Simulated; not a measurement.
BiF3-type GdCl₃

Method: PBE, scalar-relativistic; collinear spin; PAW, 420 eV, 10×10×10 k-mesh, Gaussian smearing of 0.05 eV. The datasets are the program's generated set soft_2.

```
CELL_PARAMETERS angstrom
0.00000 3.49229 3.49229
3.49229 0.00000 3.49229
3.49229 3.49229 0.00000
ATOMIC_POSITIONS crystal
Gd 0.00000 0.00000 0.00000
Cl 0.50000 0.50000 0.50000
Cl 0.25000 0.25000 0.25000
Cl 0.75000 0.75000 0.75000
```

This is a trial structure; measured cells of the compound in the Crystallography Open Database are in space group P63/m.

The geometry is fixed. Moments are started on Gd in several ways. q is the propagation vector of an order in a doubled cell, in units of this cell's reciprocal vectors; doubled cells take an equivalent mesh or are counted from a ferromagnetic run in the same cell, unless said otherwise. Energies count from the first row, the state in which the cell was relaxed.

The starts:
- ferromagnetic
- no spin polarisation
- antiparallel, q = (0, 0, 1/2)
- antiparallel, q = (0, 1/2, 1/2)

Problem. Which start ends lowest?

Solution. None is resolved: all magnetic starts end within 0.1 meV/atom of each other.

| start | largest typed moment (μB) | ΔE (meV/atom) | gap on the mesh (eV) | P (GPa) | final spin moments (μB) |
| --- | --- | --- | --- | --- | --- |
| ferromagnetic | 7.57 | 0.0 | 0.74 | 0.0 | Gd 6.88 |
| no spin polarisation | 0.00 | 1950.7 | metal | 0.5 | none |
| antiparallel, q = (0, 0, 1/2) | 7.00 | -0.1 | 0.84 | 0.0 | Gd 6.88, -6.88 |
| antiparallel, q = (0, 1/2, 1/2) | 7.00 | 0.0 | 0.75 | 0.0 | Gd 6.88, -6.88 |

The row without spin polarisation prices the pairing of the open shell's electrons, not a magnetic ordering energy.

Only orders that fit these small cells were tried, so the real crystal's order may be another.

Hund's first rule gives Gd³⁺ with 7 f electrons 7 unpaired spins, a spin moment of 7 μB; the run has 6.88 μB on Gd (atomic spheres) and 7.17 f electrons on orthogonalised orbitals. The moment is close to the ion's, so in this run the shell is localised and nearly fully polarised.

Semilocal functionals without a U place occupied f levels too high and empty ones too low, so gaps that touch them come out too small. Spin–orbit coupling is left out. Site moments are of spin, integrated over atomic spheres.

Time and hardware: 6 of the runs behind this (inputs of 4 to 8 atoms) took 3.5 to 45 s of wall time each (median 24 s), on 2 threads of Arm Neoverse V2. Launch command: `dft run input.yaml --threads 2 --pin off --max-ram 2662MiB --backend cpu --events-out ev --progress --plain --runs-dir out`. The hosts were shared, so the times are rough. The program was a development build.
